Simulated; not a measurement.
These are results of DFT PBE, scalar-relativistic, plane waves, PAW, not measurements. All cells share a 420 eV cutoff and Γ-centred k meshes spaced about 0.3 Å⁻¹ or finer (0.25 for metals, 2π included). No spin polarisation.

Temperature and zero-point effects are left out.

Two relaxed structures of Be2ZnO3:

A.

```cif
data_structure
_symmetry_space_group_name_H-M 'Cc'
_symmetry_Int_Tables_number 9
_cell_length_a 4.9844
_cell_length_b 8.7325
_cell_length_c 4.9200
_cell_angle_alpha 90.000
_cell_angle_beta 107.911
_cell_angle_gamma 90.000
_cell_volume 203.77
loop_
_atom_site_label
_atom_site_type_symbol
_atom_site_symmetry_multiplicity
_atom_site_Wyckoff_symbol
_atom_site_fract_x
_atom_site_fract_y
_atom_site_fract_z
_atom_site_occupancy
Be1 Be 4 a 0.00520 0.41621 0.00047 1
Be2 Be 4 a 0.49609 0.24202 0.99934 1
Zn1 Zn 4 a 0.00396 0.08699 0.00929 1
O1 O 4 a 0.41823 0.07958 0.13873 1
O2 O 4 a 0.34660 0.39102 0.09374 1
O3 O 4 a 0.85492 0.27382 0.13344 1
```

B.

```cif
data_structure
_symmetry_space_group_name_H-M 'Cmc2_1'
_symmetry_Int_Tables_number 36
_cell_length_a 8.7202
_cell_length_b 5.0118
_cell_length_c 4.6336
_cell_angle_alpha 90.000
_cell_angle_beta 90.000
_cell_angle_gamma 90.000
_cell_volume 202.51
loop_
_atom_site_label
_atom_site_type_symbol
_atom_site_symmetry_multiplicity
_atom_site_Wyckoff_symbol
_atom_site_fract_x
_atom_site_fract_y
_atom_site_fract_z
_atom_site_occupancy
Be1 Be 8 b 0.67381 0.16008 0.50494 1
Zn1 Zn 4 a 0.00000 0.82000 0.99559 1
O1 O 8 b 0.69216 0.14359 0.86468 1
O2 O 4 a 0.00000 0.21614 0.92947 1
```

Question: Which would you expect to be lower, and how large is the difference?

Answer: B is lower, by 43 meV/atom. A has Be and Zn ordered on zinc blende sites, space group Cc (No. 9), 8.5 Å³/atom and a gap of 3.55 eV on its mesh; B has Be and Zn ordered on wurtzite sites, space group Cmc2_1 (No. 36), 8.4 Å³/atom and a gap of 3.75 eV. In A, around Be on its first site lie 4 O at 1.64–1.70 Å; around Zn lie 4 O at 1.96–1.98 Å; O on its first site has 3 Be at 1.67–1.70 Å and 1 Zn at 1.97 Å; 3 more sites not described. In B, Be has 4 O at 1.66–1.68 Å; Zn is surrounded by 4 O at 1.99–2.02 Å; O on a site of symmetry 1 is surrounded by 3 Be at 1.66–1.68 Å and 1 Zn at 1.99 Å; 1 more site not described. Both come from trial cells of a structure search.

Kohn–Sham gaps at this level usually fall short of measured ones. With atoms moved at random, A and B came back.

Wall times, where recorded: PBE cell relaxation (2 runs, 12 atoms), 71 s to 2.1 min each on one thread; PBE phonon run, 19 min on 3 threads. They ran on Intel Xeon Platinum 8488C (Sapphire Rapids). Launch command of the longest: `dft run input.yaml --threads 3 --pin off --max-ram 7680MiB --backend cpu --events-out ev --progress --plain --runs-dir out`. Each time covers all that its run computed. The hosts were shared with other jobs. The program was a development build.
